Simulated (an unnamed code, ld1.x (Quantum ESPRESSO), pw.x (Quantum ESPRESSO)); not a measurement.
# Equation-of-state test of one TM potential (molybdenum)

ld1.x (Quantum ESPRESSO) 7.5 input, shortened:

```
&input
   title='Mo', zed=42., rel=1, dft='PBE', iswitch=3,
   config='[Kr] 4d5 5s1 5p0'
 /
 &inputp
   pseudotype=2, tm=.true., lloc=0,
   nlcc=.false.
 /
3
5P  2  1   0.00   0.00  3.60  3.60  0.0
4D  3  2   5.00   0.00  2.25  2.25  0.0
5S  1  0   1.00   0.00  2.45  2.45  0.0
 &test
   configts(1)='4d5 5s1 5p0'
 /
```

Crystal test: fcc Mo in pw.x 7.5, no spin, 14³ k-points, Fermi–Dirac smearing 0.01 Ry, cutoffs 50/200 Ry. The reference is all-electron LAPW (unnamed code) with the same functional, mesh and smearing; V0 and B0 come from Birch–Murnaghan fits to the pressures at five volumes. Errors are pseudo minus all-electron; Δ is the rms difference of the E(V) curves that follow from these fits, minima aligned, over ±6 % about the mean V0. Mesh and smearing are coarse, so the numbers serve the comparison and aren't converged zero-temperature values; the lattice is a test structure that the element need not adopt.

All-electron: a0 = 4.005 Å (V0 = 16.06 Å³/atom), B0 = 235.3 GPa.

Question: How far does the potential miss the all-electron equation of state?

Answer: mean pressure error (GPa): +13.70. The pressure does not cross zero within the volumes sampled, so no fit is given. The largest radius (3.60 bohr) exceeds half the bond length (2.67 bohr), so the spheres overlap, which is one possible source of error among others. This is a poor potential for the solid.

| V (Å³/atom) | P all-electron (GPa) | P pseudo (GPa) |
| --- | --- | --- |
| 15.226 | 13.93 | 30.13 |
| 15.626 | 6.76 | 21.58 |
| 16.027 | 0.44 | 14.01 |
| 16.428 | -5.13 | 7.32 |
| 16.828 | -10.04 | 1.41 |

Question: At the middle volume, how do free energy and pressure move when the wave cutoff is lowered (ecutrho kept at four times it)?

Answer:

```tsv
cutoff (Ry)	shift of F (meV/atom)	shift of P (GPa)
22	+3043.6	-107.64
30	+225.6	-15.53
40	+2.8	-0.35
```

The run at the middle volume (104 k-points, 8 iterations) took about 6.4 s on one core of a shared host (Neoverse-V1, 32 threads, 247 GiB, load 9).
